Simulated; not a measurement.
ZnCdS2 as one 4-atom ordering (P-4m2) on the zincblende lattice at its r2SCAN geometry, run at 2 levels of theory. Values at 0 K without nuclear motion; spin polarisation is off, and the phase may be a hypothetical one.

The r2SCAN input:
```yaml
crystal:
  lattice:
    - [3.9573362694, 0.0, 0.0]
    - [0.0, 3.9573362694, 0.0]
    - [0.0, 0.0, 5.7001261964]
  atoms:
    - { symbol: Zn, position: [0.0, 0.0, 0.0] }
    - { symbol: S, position: [0.0, 0.5, 0.2240310294] }
    - { symbol: Cd, position: [0.5, 0.5, 0.5] }
    - { symbol: S, position: [0.5, 0.0, 0.7759689706] }
kpoints:
  mp_grid: { grid: [6, 6, 4] }
  band_path:
    path:
      - [0.0, 0.0, 0.0]
      - [0.0, 0.5, 0.0]
      - [0.5, 0.5, 0.0]
      - [0.0, 0.0, 0.5]
      - [0.0, 0.5, 0.5]
      - [0.5, 0.5, 0.5]
    npoints: 1
hamiltonian:
  xc: r2scan
scf:
  occupations: { method: fixed }
  n_extra_bands: 5
output:
  forces: true
  stress: true
  eigenvalues: true
```

Main results, then, where recorded, the levels near the gap in eV from the Fermi energy (columns number the bands from 0), one row a point of the path (Γ, X, M, Z, R, A):
```
Crystal: 4 atoms, lattice volume = 89.267 Å³
Symmetry: 8 space group operations
Space group: P-4m2 (ITA 115)
```
```
Basis set: ecut = 500 eV, 2277 PW (Γ)
Bands: 27, of which v1, the nominal top of the filled ones, is band 22 counted from 1 (21 counted from 0)
k-points: 30 of 144 (time reversal used)
Free energy (F): -13408.986391 eV
Fermi energy:    6.153677 eV
--- Forces (eV/Å), atoms counted from 1 ---
  atom   1  Zn      0.00000      0.00000      0.00000
  atom   2  S       0.00000      0.00000      0.00047
  atom   3  Cd      0.00000      0.00000      0.00000
  atom   4  S       0.00000      0.00000    -0.00047
--- Stress (GPa, compression-positive) ---
       -0.012643       0.000000       0.000000
        0.000000      -0.012643       0.000000
        0.000000       0.000000       0.010301
  P = ⅓ Tr σ = -0.0050 GPa (-0.050 kbar)
```
```tsv
band_19	band_20	band_21	band_22	band_23	band_24
-0.166	0.000	0.000	1.928	3.909	4.597
-2.116	-1.111	-0.633	4.726	5.129	6.348
-2.092	-2.092	-1.969	3.747	3.747	4.281
-1.461	-0.860	-0.860	4.306	4.309	5.127
-0.913	-0.821	-0.584	3.428	3.578	6.851
-2.525	-2.525	-2.440	5.820	5.820	5.930
```

The r2SCAN gap is direct at Γ: 1.93 eV.

Q: Another run on the same cell gave
```
Basis set: ecut = 420 eV, 1763 PW (Γ)
Bands: 27, of which v1, the nominal top of the filled ones, is band 22 counted from 1 (21 counted from 0)
k-points: 18 of 64 (time reversal used)
hybrid outer 1: dexx = +2.659e-2 eV, tail = 8.58e-5 eV
hybrid outer 2: dexx = +1.681e-6 eV, tail = 5.87e-8 eV, Δε = 6.12e-3 eV, ΔF = 3.98e-3 eV/Å
Free energy (F): -13385.315394 eV
Fermi energy:    5.373653 eV
--- Forces (eV/Å), atoms counted from 1 ---
  atom   1  Zn      0.00000      0.00000      0.00000
  atom   2  S       0.00000      0.00000      0.11522
  atom   3  Cd      0.00000      0.00000      0.00000
  atom   4  S       0.00000      0.00000    -0.11522
--- Stress (GPa, compression-positive) ---
        0.756024       0.000000       0.000000
        0.000000       0.756024       0.000000
        0.000000       0.000000       0.430728
  P = ⅓ Tr σ = 0.6476 GPa (6.476 kbar)
```
```tsv
band_19	band_20	band_21	band_22	band_23	band_24
-0.163	0.000	0.000	3.215	5.241	6.079
-2.268	-1.185	-0.667	6.221	6.646	7.756
-2.183	-2.183	-2.064	5.059	5.059	5.723
-1.549	-0.914	-0.914	5.707	5.754	6.515
-0.940	-0.872	-0.612	4.825	4.957	8.325
-2.628	-2.628	-2.603	7.246	7.246	7.535
```
Which level of theory and mesh gave it?

A: It is PBE0, judged by the exchange loop and the size of the gap (a near hybrid could fit too), on 4×4×4; the blocks that differ from the first input, but for the band path:
```yaml
kpoints:
  mp_grid: { grid: [4, 4, 4] }
hamiltonian:
  xc: pbe0
```
With PBE0 the gap is 3.21 eV and direct, at Γ. The mean pressure at these positions is +0.6 GPa, compression counted positive. (The program warns that its thresholds are loose for a hybrid's stress.)

The hybrids run on coarser meshes, which limits their stresses and small splittings of levels.

Totals of different functionals can't be compared.

Spin-orbit coupling is left out.

The meshes of the hybrids are coarse, so their gaps aren't converged to the digits shown.

Wall-clock times with 4 atoms in the input: PBE band structure, 7.5 s; r2SCAN single point, 8.8 s; PBE relaxation, 24 s; r2SCAN relaxation, 32 s; PBE0 single point, 71 s. They ran on 2 threads (processor not recorded). Launch command: `dft run input.yaml --threads 2 --pin off --max-ram 2211MiB --backend cpu --events-out ev --progress --plain --runs-dir out`. The times give a sense of scale, and aren't a controlled comparison. The program was a development build.
